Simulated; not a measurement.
Input

```yaml
crystal:
  lattice:
    - [6.0601861191, 0.0, 0.0]
    - [-3.0300930595, 5.2482751308, 0.0]
    - [0.0, 0.0, 3.5804798089]
  atoms:
    - { symbol: Na, position: [1.0, 1.0, 0.0] }
    - { symbol: Na, position: [0.3333333333, 0.6666666667, 0.5] }
    - { symbol: Na, position: [0.6666666667, 0.3333333333, 0.5] }
hamiltonian:
  xc: r2scan
  pseudopotentials:
    kind: paw
    paw:
      Na: "pseudopotentials/Na.paw"
basis:
  ecutwfc: 500
  fft_grid_basis: typed
kpoints:
  mp_grid: { grid: [8, 8, 12], shift: [0, 0, 0] }
magnetization:
  spin_polarized: false
scf:
  occupations: { method: fermi_dirac, width: 0.1 }
```

Output

```
Engine: dft, x86_64-unknown-linux-gnu
Pseudopotentials: kind: paw
Pseudopotential: Na, paw, valence charge 9, recommended cutoff 500 eV (meta_gga) 
Functional definition: r2SCAN
  parameter k0 = 0.174
  parameter k1 = 0.065
  parameter a1 = 4.9479
  exchange = r2scan_x(k0 = k0, k1 = k1, a1 = a1)
  correlation = r2scan_c
Crystal: 3 atoms, lattice volume = 113.879 Å³
Basis set: ecut = 500 eV, 2881 PW (Γ), exchange–correlation on 180×180×108 points (64 copies of the dense FFT grid, shifted against one another)
Bands: 18, of which v1, the nominal top of the filled ones, is band 14 counted from 1 (13 counted from 0)
Symmetry: 24 space group operations
Space group: P6/mmm (ITA 191), of the structure as read, at distance tolerance 4.8e-5 Å
k-points: 70 of 768
Non-local potential: Na, projectors of the file, l = 0: 3, l = 1: 2, l = 2: 1
PAW form: soft (Blöchl's): semilocal exchange-correlation on the pseudo side does not see the compensation charge
PAW frozen core: Na, regenerated for the run's functional (the file was generated under x = pbe(κ = 0.804, μ = 0.2195149727645171), c = pbe(β = 0.06672455060314922))
PAW one-centre angular grid: Na, 302 points (default); XC on 339 of its mesh's 2595 points in the sphere
Initial density: superposition of atomic densities (neutral atoms: chi_scale 0, normalization atom), corrected by the library's trained network
Initial wavefunctions: pseudopotential atomic-orbital guess
Functional: x = r2scan, c = r2scan; τ floored in thin density (d = 2e-4 eV/Å³)
SCF iter   1: F=—  HF=-4465.844005 eV  |F-HF|=—  |Δ(HF+E_count)|=         —  Δρ=7.11e-3  dr2=2.59e-2  dr2_τ=3.44e-4  ethr=1.77e-3  ⟨swp⟩=3.4  Hψ=5056  notcnv=0
SCF iter   2: F=—  HF=-4465.829365 eV  |F-HF|=—  |Δ(HF+E_count)|=   1.46e-2  Δρ=2.37e-3  dr2=3.48e-3  dr2_τ=9.18e-4  ethr=9.58e-5  ⟨swp⟩=2.0  Hψ=3053  notcnv=0
SCF iter   3: F=—  HF=-4465.830018 eV  |F-HF|=—  |Δ(HF+E_count)|=   6.53e-4  Δρ=6.33e-4  dr2=3.49e-4  dr2_τ=5.30e-5  ethr=1.29e-5  ⟨swp⟩=2.0  Hψ=2203  notcnv=0
SCF iter   4: F=—  HF=-4465.830424 eV  |F-HF|=—  |Δ(HF+E_count)|=   4.06e-4  Δρ=9.88e-5  dr2=2.02e-5  dr2_τ=6.90e-7  ethr=1.29e-6  ⟨swp⟩=2.0  Hψ=1420  notcnv=0
SCF iter   5: F=—  HF=-4465.830427 eV  |F-HF|=—  |Δ(HF+E_count)|=   2.96e-6  Δρ=2.85e-5  dr2=2.07e-6  dr2_τ=5.56e-8  ethr=7.49e-8  ⟨swp⟩=2.2  Hψ=1727  notcnv=0
SCF iter   6: F=-4465.830426 eV  HF=-4465.830426 eV  |F-HF|=5.63e-8  |Δ(HF+E_count)|=   5.67e-7  Δρ=6.65e-6  dr2=5.20e-8  dr2_τ=3.24e-9  ethr=3.70e-10  ⟨swp⟩=1.4  Hψ=3640  notcnv=0
SCF 1 converged in 6 iterations: F = -4465.830426 eV  dr2 = 5.20e-8
SCF converged after 6 iterations
Free energy (F): -4465.830426 eV
Harris-Foulkes:  -4465.830426 eV  (|F-HF|=5.63e-8)
Internal energy: -4465.782992 eV  (E = F + TS)
E sigma→0 (E₀):  -4465.806709 eV
Entropy (-TS):   -0.047434 eV (-15.811 meV/atom)
Fermi energy:    1.662254 eV
--- Per-component energies (eV) ---
  E_band       = -759.755752
  E_kinetic    = 360.308233
  E_local      = -4361.855811  (includes V_loc(G=0)·N_el)
  E_nonlocal   = 347.686021
  E_hartree    = 1599.830734
  E_xc         = -107.138227
  E_vxc        = -161.253856  (∫ρ·V_xc dr)
  E_paw        = -803.257264  (= ΣΔE_a)
  E_vpaw       = -158.841355  (= ΣTr[D̂ρ^β])
  E_aug_tail   = -0.000002  (compensation charges beyond the density's cutoff)
  E_vtau       = 14.540425  (kinetic-family band-sum trace: ∫τ·v_τ [+ j·A + Jᵃ·Aᵃ] dr)
  E_ewald      = -1501.277874
  E_core_change = -0.078802  (= ΣΔE_core)
  E_smearing   = -0.047434  (= −TS)
  E_closure    = -0.000000  (closes the sum)
  Σ components = -4465.830426   (vs F -4465.830426, Δ=0.00e0)
```

Command:

```sh
dft run input.yaml --threads 1 --pin off --max-ram 3584MiB --backend cpu --events-out ev --progress --plain --runs-dir out
```

On 1 thread of Intel(R) Xeon(R) Platinum 8259CL CPU @ 2.50GHz (Skylake/Cascade Lake) (shared host) this took about 18 s of wall time and 18 s of CPU time.
